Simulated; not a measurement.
Level of theory: DFT PBE, scalar-relativistic, plane waves, PAW. Settings: cutoff 420 eV, Γ-centred meshes spaced at most about 0.3 Å⁻¹, and about 0.25 Å⁻¹ or finer for metals (2π included), Gaussian smearing. No spin polarisation.

Each guess is relaxed in cell and atoms at zero pressure, on a coarse mesh first where it starts far from rest and then on a converged one. The steps can't lower the symmetry of the start, but it can rise. Energies are static (0 K, no zero-point motion).

Two unrelaxed guesses for ScIn₂N₃:

A.

```
Sc In N
1.0
     3.47869    0.00000    0.00000
     0.00000    3.47869    0.00000
     0.00000    0.00000    7.55852
Sc In N
1 2 3
Direct
  0.00000 0.00000 0.00000
  0.50000 0.00000 0.26261
  0.00000 0.50000 0.73739
  0.50000 0.00000 0.62505
  0.00000 0.50000 0.37495
  0.50000 0.50000 0.00000
```

B.

```
Sc In N
1.0
     3.16281    0.00000    0.00000
     0.00000    3.16281    0.00000
     0.00000    0.00000    9.57583
Sc In N
1 2 3
Direct
  0.50000 0.50000 0.00000
  0.50000 0.50000 0.32482
  0.50000 0.50000 0.67518
  0.00000 0.00000 0.83907
  0.00000 0.00000 0.16093
  0.00000 0.00000 0.50000
```

Problem. Where do they end, and which end is lower?

Solution. A ends lower, by 0.53 eV/atom. A: P-4m2 at 15.2 Å³/atom → P-4m2 at 14.8 Å³/atom; B: P4/mmm at 16.0 Å³/atom → P4/mmm at 12.4 Å³/atom. Counting N atoms around In and Sc (those within 1.25 times the shortest such distance or 1.15 times the sum of covalent radii; a plus sign parts nearer from farther groups; the shortest distance is added where it is long for a bond), the end of A has Sc 4, In 4+1 and the end of B has Sc 8, In 8 from 2.5 Å. End of A. Conventional cell: a = 3.150 Å, c = 8.949 Å. Sc is surrounded by 4 N at 2.23 Å; In has 4 N at 2.23 Å and 1 N at 2.43 Å; N on a site of symmetry 2mm has 4 In at 2.23 Å and 1 In at 2.43 Å; 1 more site not described. End of B. Conventional cell: a = 2.921 Å, c = 8.715 Å. Sc has 8 N at 2.44 Å, 2 In at 2.89 Å and 4 Sc at 2.92 Å; In has 8 N at 2.53–2.61 Å, 1 Sc at 2.89 Å and 5 In at 2.92–2.94 Å; around N on a site of symmetry 4mm lie 4 Sc at 2.44 Å, 1 N at 2.60 Å, 4 In at 2.61 Å and 5 N at 2.92–3.06 Å; 1 more site not described.

Ends held by symmetry can be saddle points.
